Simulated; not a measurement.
Method: DFT PBE, scalar-relativistic, plane waves, PAW. All cells share a 420 eV cutoff and Γ-centred k meshes spaced at most about 0.3 Å⁻¹ (2π included). No spin polarisation.

These are static total energies at zero pressure.

Compare these two cells of Te₂Pb₃Se, each relaxed at this level.

A.

```yaml
crystal:
  lattice:
    - [4.56026, 0.00000, 0.00000]
    - [-2.28013, 3.94930, 0.00000]
    - [0.00000, 0.00000, 11.17207]
  atoms:
    - { symbol: Te, position: [0.33333, 0.66667, 0.67338] }
    - { symbol: Te, position: [0.66667, 0.33333, 0.32662] }
    - { symbol: Pb, position: [0.66667, 0.33333, 0.84733] }
    - { symbol: Pb, position: [0.00000, 0.00000, 0.50000] }
    - { symbol: Pb, position: [0.33333, 0.66667, 0.15267] }
    - { symbol: Se, position: [0.00000, 0.00000, 0.00000] }
```

B.

```yaml
crystal:
  lattice:
    - [2.24834, -6.49066, 0.00000]
    - [2.24834, 6.49066, 0.00000]
    - [0.00000, 0.00000, 13.97791]
  atoms:
    - { symbol: Te, position: [0.87297, 0.12703, 0.42084] }
    - { symbol: Te, position: [0.87297, 0.12703, 0.07916] }
    - { symbol: Te, position: [0.12703, 0.87297, 0.57917] }
    - { symbol: Te, position: [0.12703, 0.87297, 0.92083] }
    - { symbol: Pb, position: [0.63767, 0.36233, 0.40749] }
    - { symbol: Pb, position: [0.64082, 0.35918, 0.75000] }
    - { symbol: Pb, position: [0.63767, 0.36233, 0.09251] }
    - { symbol: Pb, position: [0.35918, 0.64082, 0.25000] }
    - { symbol: Pb, position: [0.36233, 0.63767, 0.59251] }
    - { symbol: Pb, position: [0.36233, 0.63767, 0.90749] }
    - { symbol: Se, position: [0.85844, 0.14156, 0.75000] }
    - { symbol: Se, position: [0.14156, 0.85844, 0.25000] }
```

Question: Which form is favoured at zero pressure, and by what margin per atom?

Answer: A is lower, by 50 meV/atom. A has Te and Se ordered on rock salt sites, space group P-3m1 (No. 164), 33.5 Å³/atom and a gap of 0.69 eV on its mesh; B has space group Cmcm (No. 63), 34.0 Å³/atom and a gap of 0.93 eV. Counting Se or Te atoms around Pb (for each partner element, those within 1.25 times its shortest distance or 1.15 times the sum of covalent radii, where it is the nearest in units of that sum or under 1.3), A has Pb 6 and B has Pb 5. In A, around Te lie 6 Pb at 3.27 Å; Pb on a site of symmetry 3m has 3 Se at 3.14 Å and 3 Te at 3.27 Å; Se has 6 Pb at 3.14 Å; 1 more site not described. In B, around Te lie 1 Pb at 3.06 Å and 4 Pb at 3.28–3.29 Å; Pb on a site of symmetry m has 1 Te at 3.06 Å, 2 Se at 3.15 Å and 2 Te at 3.29 Å; around Se lie 1 Pb at 2.82 Å and 4 Pb at 3.15 Å; 1 more site not described. Both come from invented guesses. Shaken at random and relaxed again, A came back. Shaken at random and relaxed again, B falls into a cell with Te and Se ordered on rock salt sites, space group Pmmn (No. 59), 43 meV/atom lower, so it is a saddle point or a shallow minimum. Checks on A: no imaginary mode on a 2×2×1 q mesh.

Weakly bound directions are ill-defined at this level, which has no dispersion term (Cmcm), and this can change margins and order among such cells. Spin–orbit coupling, which can matter for Pb and Te, is left out. Kohn–Sham gaps at this level usually fall short of measured ones. The missing spin–orbit coupling can work the other way here.
